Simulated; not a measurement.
MgCu2-type ThMg2

**The experiment.** The Crystallography Open Database holds a cell as deposited of cubic ThMg2 (space group Fd-3m), temperature not stated (1956): a = 8.570 Å, 26.23 Å³/atom.

Method: PBE, scalar-relativistic; no spin polarisation; PAW, 420 eV, Γ-centred 6×6×6 mesh, 0.05 eV Gaussian smearing. The datasets are the program's generated set soft_2.

```xyz
6
Lattice="0.0000 4.2790 4.2790 4.2790 0.0000 4.2790 4.2790 4.2790 0.0000" Properties=species:S:1:pos:R:3 pbc="T T T"
Th    6.4184    6.4184    6.4184
Th    4.2790    4.2790    4.2790
Mg    1.0697    1.0697    1.0697
Mg    1.0697    3.2092    3.2092
Mg    3.2092    1.0697    3.2092
Mg    3.2092    3.2092    1.0697
```

The start was a prototype's sites filled with these elements; the Crystallography Open Database holds the compound in this structure.

The geometry was relaxed with PBE and stays fixed; the gap of the first row includes a band path, the others are on their meshes. A negative pressure means that the level wants a smaller cell.

| level | k-mesh | gap (eV) | P (GPa) | f electrons (Löwdin) | rough cost (core-min) |
| --- | --- | --- | --- | --- | --- |
| PBE | 6×6×6 | metal | 0.0 | 0.38 | – |
| PBEsol | 6×6×6 | metal | -1.6 | 0.37 | 0.21 |
| PBE with spin–orbit coupling | 6×6×6 | metal | 0.0 | 0.34 | 1.9 |
| LDA | 6×6×6 | metal | -3.2 | 0.38 | 0.2 |

(1) And under r²SCAN (6×6×6, 500 eV): gap, pressure?

Answer:

(1) Gap zero (metallic), pressure 0.0 GPa; cost of the order of 30 core-seconds.

**Reading the ladder.**

To first order a pressure P at this geometry moves the equilibrium volume by ΔV/V ≈ P/B0, with B0 = 51 GPa from PBE's equation of state: PBEsol −1.62/50.6 = −3.2 %, about 25.3 Å³/atom; LDA −3.24/50.6 = −6.4 %, about 24.4 Å³/atom (from 26.12). These are estimates, not relaxations, and those over 6 % overshoot where the cell shrinks, since it stiffens.

The database's cell has 26.23 Å³/atom; among these estimates PBE comes closest.

The pressures rise from LDA over PBEsol to PBE. The gradient terms favour an uneven density and so weaken the binding; PBEsol's are smaller than PBE's, and LDA has none.

**Against experiment.** PBE gives 8.558 Å and 26.12 Å³/atom, −0.4 % in volume (−0.1 % in length) from the database's cell. Agreement this close is partly luck: the calculation is for a static lattice, the crystal has zero-point motion and thermal expansion, roughly 0.9 to 2.3 % in volume at 300 K (room temperature assumed) by Grüneisen's rule, γ·3k_BT/(B0·V0) with γ of 1 to 2.5.

Pressures are a third of the stress tensor's trace; costs are rough, on shared cores (Arm Neoverse N1).
